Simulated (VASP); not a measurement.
# MgS: A learned difference between two levels of theory

MgS, Fm-3m (no. 225), 32 atoms in the cell. PBE, delta-learned machine-learned force field; PAW potentials S, Mg (PBE set).

Atoms in the training cell: 32; Temperature the field is meant for (K): 300; Target level: r2SCAN; Structures for the difference: 30.

## Input

INCAR.step1:
```
SYSTEM = MgS
PREC = Normal
ENCUT = 340
EDIFF = 1E-6
ISMEAR = 0
SIGMA = 0.05
ALGO = Normal
LREAL = Auto
LASPH = .True.
NELM = 80
NELMIN = 4
LWAVE = .False.
LCHARG = .False.
GGA = PE
KPAR = 4
IBRION = 11
ISIF = 2
NSW = 30
ISYM = 0
```

INCAR.step2, as INCAR.step1 but for:
```
- GGA = PE
+ METAGGA = R2SCAN
+ LMIXTAU = .True.
```

INCAR.step3:
```
SYSTEM = MgS
ML_LMLFF = .True.
ML_MODE = select
ML_ICRITERIA = 0
ML_CTIFOR = 0.002
LWAVE = .False.
LCHARG = .False.
```

INCAR.step4:
```
SYSTEM = MgS
ML_LMLFF = .True.
ML_MODE = refit
LWAVE = .False.
LCHARG = .False.
```

INCAR.step5:
```
SYSTEM = MgS
PREC = Normal
ENCUT = 340
EDIFF = 1E-6
ISMEAR = 0
SIGMA = 0.05
ALGO = Normal
LREAL = Auto
LASPH = .True.
NELM = 80
NELMIN = 4
LWAVE = .False.
LCHARG = .False.
GGA = PE
KPAR = 4
IBRION = 11
ISIF = 2
NSW = 8
ISYM = 0
```

INCAR.step6, as INCAR.step5 but for:
```
- GGA = PE
+ METAGGA = R2SCAN
+ LMIXTAU = .True.
```

INCAR.step7, as INCAR.step6 but for:
```
- METAGGA = R2SCAN
- LMIXTAU = .True.
+ GGA = PE
+ ML_LMLFF = .True.
+ ML_MODE = delta
+ ML_OUTPUT_MODE = 1
```

KPOINTS.step1:
```
k-points
0
Monkhorst-Pack
  2 2 2
```

KPOINTS.step3:
```
k-points
0
Gamma
  1 1 1
```

POSCAR.fr.step1:
```
  0.494186456937    0.739852756459    0.243756034137
  0.501621789669    0.997519632100    0.991052659914
  0.496394383961    0.242861991094    0.747810389029
  0.746601515054    0.488468384770    0.247070303065
  0.494699789790    0.501613368168    0.500390226329
  0.758932819282    0.750481233705    0.011951385111
  0.749751700451    0.991179225705    0.750944303548
  0.008704468549    0.251287500937    0.252063151296
  0.753704133308    0.249960090992    0.497296230771
  0.997362959697    0.497774795287    0.005062641905
  0.998222736049    0.747075238744    0.758647957757
  0.262148691201    0.983659121885    0.251422758576
  0.996143724888    0.998470366160    0.509513684157
  0.233978840358    0.236437363120    0.987975525875
  0.252844936593    0.513296174962    0.748211251908
  0.249789034527    0.750096008309    0.491814730425
  0.999642387489    0.248479391027    0.748414706478
  0.996374114902    0.516511050535    0.503940887800
  0.992540082093    0.736665857397    0.255899415098
  0.242252744301    0.992480230857    0.738848775761
  0.993417055775    0.982358226369    0.995221743697
  0.235526403069    0.233853065346    0.487471145671
  0.243368917387    0.496499902564    0.242032312431
  0.505210528782    0.742756648777    0.752562396827
  0.245753417876    0.729687094077    0.001260944948
  0.517496331630    0.998760330945    0.510137002759
  0.491107933090    0.241529832015    0.250747612318
  0.745103439991    0.494378188963    0.745652440066
  0.498939091761    0.498460233028    0.997177052915
  0.753146720818    0.742134066054    0.502872242721
  0.756791101290    0.007898793598    0.239966874993
  0.757005949386    0.245518611986    0.003832859311

  0.495502358809    0.739195468041    0.243308268865
  0.499143318459    0.995384338953    0.990538482120
  0.499185627329    0.244813282218    0.748839867754
  0.746268874820    0.486488699549    0.247364106080
  0.494746403285    0.499641249446    0.496808486775
  0.758690428730    0.749383770412    0.012951742207
  0.750250002274    0.991357524796    0.751879793545
  0.007375114845    0.251378632878    0.251392379054
  0.755263372160    0.251084945484    0.497816998600
  0.997180309275    0.498691487609    0.004657361181
  0.998917093722    0.747869361501    0.758504720411
  0.263991301816    0.982335757084    0.251432040908
  0.996159601904    0.000034893641    0.510035979631
  0.237008295580    0.235877254404    0.988183851549
  0.249761976873    0.510419584556    0.745997164528
  0.248646948794    0.748517587901    0.491284339187
  0.997948786280    0.246982782602    0.746340559871
  0.998549203810    0.517186692945    0.503484303994
  0.997090229287    0.739550815766    0.257629840822
  0.240931931167    0.992805882067    0.742251676737
  0.996964687495    0.984568240965    0.995794817253
  0.237016634553    0.233652690594    0.489395846135
  0.245696281821    0.497072171525    0.243161901150
  0.505434834712    0.745652703321    0.755094717695
  0.246645861870    0.730234194366    0.006155539910
  0.518900803264    0.002517258967    0.511888184372
  0.488873759394    0.239101696107    0.249704279921
  0.743652979363    0.493186805535    0.743608784958
  0.497165283659    0.498242104456    0.997603737826
  0.750713749029    0.740670596132    0.499721864759
  0.758255818867    0.010879464038    0.243245645864
  0.756181423152    0.244276692108    0.004927152561

  0.498924401411    0.739925187019    0.243769546722
  0.497215604351    0.991830105306    0.990952887018
  0.503109738668    0.246549729451    0.748799207498
  0.745111989628    0.484460127142    0.247639046804
  0.494911110073    0.496635764570    0.492864069310
  0.757855996271    0.747026050369    0.012389413617
  0.752099262898    0.992185618275    0.753813452378
  0.006630877968    0.250672260763    0.250088226415
  0.756083662949    0.251871114263    0.499039768446
  0.996610538599    0.498617280200    0.003565634664
  0.999307715309    0.747917073176    0.756600030231
  0.265658042085    0.981311351854    0.251865244717
  0.997042753514    0.001069568006    0.509455868196
  0.240946085827    0.234804835941    0.988756402504
  0.244521928758    0.504390983503    0.742930128276
  0.247253532581    0.746443637996    0.490996315935
  0.995666851158    0.246168195552    0.744111926010
  0.000050065430    0.516177992106    0.502116423103
  0.002834973382    0.743816245885    0.259144437104
  0.240763250920    0.992768298644    0.747911493951
  0.001738067129    0.988262044929    0.997493618617
  0.238617334052    0.233439575823    0.493124139608
  0.249161671294    0.498221911563    0.245061692536
  0.505312391431    0.748895665733    0.758418203372
  0.248266964716    0.732161707793    0.011913315395
  0.519545725576    0.006549600204    0.513103133106
  0.487302253370    0.236167796877    0.247333783362
  0.742302577350    0.490907210137    0.741463347305
  0.494379432647    0.497715790974    0.997722347922
  0.746533352733    0.738773314488    0.495030289552
  0.759804686265    0.014177895100    0.247835444478
  0.754867352605    0.242880928766    0.006604622181

  0.506229621455    0.732417818270    0.235733554438
  0.518586559882    0.990152906857    0.996945884314
  0.494737861140    0.216845477793    0.740848111835
  0.765461832233    0.489488264020    0.244895286224
  0.499962908660    0.487990336950    0.493431374516
  0.780425832080    0.740051831791    0.017801958569
  0.776964608556    0.989131296834    0.764350091270
  0.013301986549    0.237682701031    0.252741559554
  0.759903460080    0.248781373650    0.494825663101
  0.017186985988    0.497027571458    0.007974657095
  0.000937114092    0.744294600661    0.757366884561
  0.263453773966    0.984392889691    0.244020307477
  0.998237400489    0.993430036011    0.500561987496
  0.267319178917    0.249969710674    0.003938485648
  0.265829622500    0.493233403494    0.753165058023
  0.263940326053    0.737609338801    0.497142502602
  0.001498381696    0.239169583207    0.745866663327
 [... further structures ...]
```

POSCAR.fr.step2:
```
  0.494186456937    0.739852756459    0.243756034137
  0.501621789669    0.997519632100    0.991052659914
  0.496394383961    0.242861991094    0.747810389029
  0.746601515054    0.488468384770    0.247070303065
  0.494699789790    0.501613368168    0.500390226329
  0.758932819282    0.750481233705    0.011951385111
  0.749751700451    0.991179225705    0.750944303548
  0.008704468549    0.251287500937    0.252063151296
  0.753704133308    0.249960090992    0.497296230771
  0.997362959697    0.497774795287    0.005062641905
  0.998222736049    0.747075238744    0.758647957757
  0.262148691201    0.983659121885    0.251422758576
  0.996143724888    0.998470366160    0.509513684157
  0.233978840358    0.236437363120    0.987975525875
  0.252844936593    0.513296174962    0.748211251908
  0.249789034527    0.750096008309    0.491814730425
  0.999642387489    0.248479391027    0.748414706478
  0.996374114902    0.516511050535    0.503940887800
  0.992540082093    0.736665857397    0.255899415098
  0.242252744301    0.992480230857    0.738848775761
  0.993417055775    0.982358226369    0.995221743697
  0.235526403069    0.233853065346    0.487471145671
  0.243368917387    0.496499902564    0.242032312431
  0.505210528782    0.742756648777    0.752562396827
  0.245753417876    0.729687094077    0.001260944948
  0.517496331630    0.998760330945    0.510137002759
  0.491107933090    0.241529832015    0.250747612318
  0.745103439991    0.494378188963    0.745652440066
  0.498939091761    0.498460233028    0.997177052915
  0.753146720818    0.742134066054    0.502872242721
  0.756791101290    0.007898793598    0.239966874993
  0.757005949386    0.245518611986    0.003832859311

  0.495502358809    0.739195468041    0.243308268865
  0.499143318459    0.995384338953    0.990538482120
  0.499185627329    0.244813282218    0.748839867754
  0.746268874820    0.486488699549    0.247364106080
  0.494746403285    0.499641249446    0.496808486775
  0.758690428730    0.749383770412    0.012951742207
  0.750250002274    0.991357524796    0.751879793545
  0.007375114845    0.251378632878    0.251392379054
  0.755263372160    0.251084945484    0.497816998600
  0.997180309275    0.498691487609    0.004657361181
  0.998917093722    0.747869361501    0.758504720411
  0.263991301816    0.982335757084    0.251432040908
  0.996159601904    0.000034893641    0.510035979631
  0.237008295580    0.235877254404    0.988183851549
  0.249761976873    0.510419584556    0.745997164528
  0.248646948794    0.748517587901    0.491284339187
  0.997948786280    0.246982782602    0.746340559871
  0.998549203810    0.517186692945    0.503484303994
  0.997090229287    0.739550815766    0.257629840822
  0.240931931167    0.992805882067    0.742251676737
  0.996964687495    0.984568240965    0.995794817253
  0.237016634553    0.233652690594    0.489395846135
  0.245696281821    0.497072171525    0.243161901150
  0.505434834712    0.745652703321    0.755094717695
  0.246645861870    0.730234194366    0.006155539910
  0.518900803264    0.002517258967    0.511888184372
  0.488873759394    0.239101696107    0.249704279921
  0.743652979363    0.493186805535    0.743608784958
  0.497165283659    0.498242104456    0.997603737826
  0.750713749029    0.740670596132    0.499721864759
  0.758255818867    0.010879464038    0.243245645864
  0.756181423152    0.244276692108    0.004927152561

  0.498924401411    0.739925187019    0.243769546722
  0.497215604351    0.991830105306    0.990952887018
  0.503109738668    0.246549729451    0.748799207498
  0.745111989628    0.484460127142    0.247639046804
  0.494911110073    0.496635764570    0.492864069310
  0.757855996271    0.747026050369    0.012389413617
  0.752099262898    0.992185618275    0.753813452378
  0.006630877968    0.250672260763    0.250088226415
  0.756083662949    0.251871114263    0.499039768446
  0.996610538599    0.498617280200    0.003565634664
  0.999307715309    0.747917073176    0.756600030231
  0.265658042085    0.981311351854    0.251865244717
  0.997042753514    0.001069568006    0.509455868196
  0.240946085827    0.234804835941    0.988756402504
  0.244521928758    0.504390983503    0.742930128276
  0.247253532581    0.746443637996    0.490996315935
  0.995666851158    0.246168195552    0.744111926010
  0.000050065430    0.516177992106    0.502116423103
  0.002834973382    0.743816245885    0.259144437104
  0.240763250920    0.992768298644    0.747911493951
  0.001738067129    0.988262044929    0.997493618617
  0.238617334052    0.233439575823    0.493124139608
  0.249161671294    0.498221911563    0.245061692536
  0.505312391431    0.748895665733    0.758418203372
  0.248266964716    0.732161707793    0.011913315395
  0.519545725576    0.006549600204    0.513103133106
  0.487302253370    0.236167796877    0.247333783362
  0.742302577350    0.490907210137    0.741463347305
  0.494379432647    0.497715790974    0.997722347922
  0.746533352733    0.738773314488    0.495030289552
  0.759804686265    0.014177895100    0.247835444478
  0.754867352605    0.242880928766    0.006604622181

  0.506229621455    0.732417818270    0.235733554438
  0.518586559882    0.990152906857    0.996945884314
  0.494737861140    0.216845477793    0.740848111835
  0.765461832233    0.489488264020    0.244895286224
  0.499962908660    0.487990336950    0.493431374516
  0.780425832080    0.740051831791    0.017801958569
  0.776964608556    0.989131296834    0.764350091270
  0.013301986549    0.237682701031    0.252741559554
  0.759903460080    0.248781373650    0.494825663101
  0.017186985988    0.497027571458    0.007974657095
  0.000937114092    0.744294600661    0.757366884561
  0.263453773966    0.984392889691    0.244020307477
  0.998237400489    0.993430036011    0.500561987496
  0.267319178917    0.249969710674    0.003938485648
  0.265829622500    0.493233403494    0.753165058023
  0.263940326053    0.737609338801    0.497142502602
  0.001498381696    0.239169583207    0.745866663327
 [... further structures ...]
```

POSCAR.step1:
```
MgS
1.0
   -5.203300000000      5.203300000000      5.203300000000
    5.203300000000     -5.203300000000      5.203300000000
    5.203300000000      5.203300000000     -5.203300000000
S Mg
16 16
Direct
    0.493209872013      0.744910183882      0.239038109279
    0.510665525154      0.003796238499      0.008293413944
    0.498884820674      0.251413430965      0.742226627305
    0.744404733751      0.502903023197      0.261303717353
    0.509505312785      0.497671668826      0.506962228600
    0.743360164741      0.733363846439      0.990321189028
    0.741844749840      0.991160554440      0.742976004814
    0.999302184976      0.249078806518      0.253539974868
    0.745811730790      0.242700328891      0.506337353151
    0.991142184229      0.496219528501      0.992752305254
    0.998155586969      0.741511940937      0.743902587575
    0.242386531953      0.994884970139      0.243167975208
    0.993496566276      0.994497234389      0.487672394587
    0.258226940761      0.249313222004      0.999849305767
    0.249627639268      0.487608612132      0.742500471486
    0.240315618611      0.739912297142      0.499249310742
    0.004579410453      0.255074746603      0.746599817053
    0.999976116906      0.491137944570      0.500277809167
    0.000506262847      0.754851455745      0.244163230039
    0.268546146402      0.006218469191      0.764417554048
    0.001305190695      0.000850629506      0.012287922161
    0.254345210078      0.247290027704      0.504305274670
    0.254018750648      0.504775886962      0.250861729953
    0.499545637557      0.746518782718      0.746084853846
    0.248763444667      0.753017692383      0.992409910722
    0.486786840079      0.984191864965      0.486895144682
    0.491891161271      0.249223014782      0.251480266870
    0.745104833731      0.488560934510      0.746405713113
    0.496495721621      0.486359945470      0.996284984162
    0.746493235316      0.743991342257      0.498477725310
    0.751232510649      0.993804261954      0.252235259582
    0.739423239831      0.240299230415      0.982637442079
```

5 further input files aren't shown.

Commands (each step's output is kept before the next begins):
```
cat potpaw_PBE.64/S/POTCAR potpaw_PBE.64/Mg/POTCAR > POTCAR
# POSCAR.fr: 29 further structures after the one in POSCAR, taken evenly from ML_AB
cp INCAR.step1 INCAR
cp KPOINTS.step1 KPOINTS
cp POSCAR.step1 POSCAR
mpirun -np 4 vasp_std < POSCAR.fr > vasp.out
# POSCAR.fr: 29 further structures after the one in POSCAR, taken evenly from ML_AB
cp INCAR.step2 INCAR
mpirun -np 4 vasp_std < POSCAR.fr > vasp.out
# ML_AB written from the two interactive runs: energies, forces and stresses of the target level less those of the base level
cp INCAR.step3 INCAR
cp KPOINTS.step3 KPOINTS
cp POSCAR.step3 POSCAR
mpirun -np 4 vasp_gam > vasp.out
cp ML_ABN ML_AB
cp INCAR.step4 INCAR
mpirun -np 4 vasp_gam > vasp.out
# POSCAR.test: 7 further structures after the one in POSCAR, taken evenly from XDATCAR of a force-field run
cp INCAR.step5 INCAR
cp KPOINTS.step1 KPOINTS
cp POSCAR.step5 POSCAR
mpirun -np 4 vasp_std < POSCAR.test > vasp.out
# POSCAR.test: 7 further structures after the one in POSCAR, taken evenly from XDATCAR of a force-field run
cp INCAR.step6 INCAR
mpirun -np 4 vasp_std < POSCAR.test > vasp.out
cp ML_FFN ML_FF
# POSCAR.test: 7 further structures after the one in POSCAR, taken evenly from XDATCAR of a force-field run
cp INCAR.step7 INCAR
mpirun -np 4 vasp_std < POSCAR.test > vasp.out
```

## Result

- Force error with the learned difference (meV/Å): 2.2
- Force error of the base level alone (meV/Å): 26.2
- Time for a frame with the difference (s): 29.4
- Time for a frame at the target level (s): 97.6

Errors against the target level:

|  | Energy spread (meV/atom) | Forces (meV/Å) | Stress (kbar) |
|---|---|---|---|
| Base level alone | 0.50 | 26.2 | 9.45 |
| Base level and learned difference | 0.01 | 2.2 | 0.09 |

Steps 1 and 2 compute the same structures at the two levels, 3 and 4 learn the difference, 5 and 6 compute the test frames at both, and step 7 adds the learned difference to the base level.

VASP 6.6.1 took 4846 s on 4 cores (Intel Xeon Platinum 8488C (Sapphire Rapids)), a shared host.
